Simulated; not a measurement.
# MgTe: the band gap up the ladder of functionals

The task here is to estimate one member of a computed series from the others.

The runs shown are made with an electronic-structure code. PAW datasets, plane waves. All values are calculated for a non-magnetic cell, which may be hypothetical.

## Starting point

The cell was relaxed beforehand with r2SCAN.

The symmetry is F-43m (No. 216, cubic); conventional cell a = 6.466 Å, 33.80 Å³ an atom. Around Mg lie 4 Te at 2.80 Å; around Te lie 4 Mg at 2.80 Å.

The structure in full:

Space group F-43m (No. 216). a = 6.466 Å, b = 6.466 Å, c = 6.466 Å, α = 90.00°, β = 90.00°, γ = 90.00°
| atom | site | symmetry | x | y | z |
| --- | --- | --- | --- | --- | --- |
| Mg | 4a | -43m | 0.0000 | 0.0000 | 0.0000 |
| Te | 4d | -43m | 0.2500 | 0.2500 | 0.7500 |

Set-up of the first run:

Input file input.yaml:

```yaml
crystal:
  lattice:
    - [0.0, 3.2331115455, 3.2331115455]
    - [3.2331115455, 0.0, 3.2331115455]
    - [3.2331115455, 3.2331115455, 0.0]
  atoms:
    - { symbol: Mg, position: [0.0, 0.0, 0.0] }
    - { symbol: Te, position: [0.25, 0.25, 0.25] }
kpoints:
  mp_grid: { grid: [8, 8, 8] }
  band_path:
    path:
      - [[0.0, 0.0, 0.0], [-0.5, -0.5, -9.968176988102e-34], [-0.375, -0.375, 0.25]]
      - [[-0.375, -7.414590229257e-17, 0.375], [0.0, 0.0, 0.0], [4.951650602348e-18, 4.951650602348e-18, 0.5], [-0.5, -0.25, 0.25], [-0.5, -0.5, -9.968176988102e-34]]
    npoints: 10
hamiltonian:
  xc: pbe
scf:
  occupations: { method: fermi_dirac, width: 0.02 }
  n_extra_bands: 4
output:
  forces: true
  stress: true
  eigenvalues: true
  write_density: true
  write_potential: true
  elf: true
  volumetric_format: npy
```

Launch:

```
dft run input.yaml --threads 2 --pin off --max-ram 2211MiB --backend cpu --events-out ev --progress --plain --runs-dir out
```

Among the steps run: Band structure with PBE; r2SCAN; Single point with HSE06; Single point with PBE+SOC; G0W0 on PBE; PBE0.

One table of the session follows, with a row left open; its other results are not shown here.

```
                     level  gap (eV)
                       PBE      2.42
                    r2SCAN      3.10
                     HSE06         ?
                   PBE+SOC      2.15
G0W0@PBE (201 empty bands)      3.60
                      PBE0      3.90
```

Q: Estimate the row for HSE06 from the others.

The run gave: gap (eV): 3.27. In the column «gap (eV)» it lies between r2SCAN (3.10) and G0W0@PBE (201 empty bands) (3.60).

Meshes: PBE 8×8×8, r2SCAN 8×8×8, HSE06 6×6×6, PBE+SOC 8×8×8, PBE0 6×6×6

PBE reaches 67 % of the G0W0@PBE value, and r2SCAN 86 %. PBE0 lies 0.64 eV above HSE06, which differs from it by screening the long-range exchange. No extrapolation in bands, cutoff or mesh was made for G0W0.

Limits of these values: Warnings in the runs' records: stress exchange threshold loose, stress scf threshold loose.

Timing: 6 timed runs behind this (inputs of 2 atoms) took 2.9 to 54 s of wall time each (median 21 s), on 2 threads of Arm Neoverse V2. For example: PBE band structure, 2.9 s; r2SCAN single point, 4.5 s; HSE06 single point, 52 s; PBE0 single point, 54 s. This isn't a like-for-like benchmark. The hosts were shared, and the program was a development build.
